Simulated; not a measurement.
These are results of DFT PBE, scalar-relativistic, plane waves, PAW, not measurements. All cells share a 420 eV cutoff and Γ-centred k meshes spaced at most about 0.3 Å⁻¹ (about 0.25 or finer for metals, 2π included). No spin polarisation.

All energies are static (0 K, no zero-point motion).

Task: Order these relaxed structures of TiPdSe4 by energy, lowest first, with the energy over the lowest of them.
A.

```xyz
6
Lattice="3.6407 0.0000 0.0000 -1.8204 3.1529 0.0000 0.0000 0.0000 13.1115" Properties=species:S:1:pos:R:3 pbc="T T T"
Ti    0.0000    0.0000    6.5558
Pd    0.0000    0.0000    0.0000
Se    0.0000    2.1020   11.7444
Se    0.0000    2.1020    5.0490
Se    1.8204    1.0510    8.0625
Se    1.8204    1.0510    1.3671
```

B.

```xyz
6
Lattice="6.0995 0.0000 0.0000 0.0000 3.6347 0.0000 -0.0146 0.0000 6.6123" Properties=species:S:1:pos:R:3 pbc="T T T"
Ti    0.0000    0.0000    0.0000
Pd    3.0497    1.8174    0.0000
Se    2.0745    0.0000    1.4846
Se    4.0104    0.0000    5.1277
Se    0.9809    1.8174    5.0785
Se    5.1040    1.8174    1.5337
```

Result: A (0 meV/atom), B (43 meV/atom). Forms: A P-3m1; B P2/m. Counting Se atoms around Pd and Ti (those within 1.25 times the shortest such distance or 1.15 times the sum of covalent radii, 1.27 where that leaves under three): A has Ti 6, Pd 6; B has Ti 6, Pd 6. Both come from invented guesses.

Weakly bound directions are ill-defined at this level, which has no dispersion term (P-3m1, P2/m), and this can change margins and order among such cells. Cells relaxed within their symmetry can be saddle points. Some candidate types were left out of the draw beforehand, so a known form may be missing.
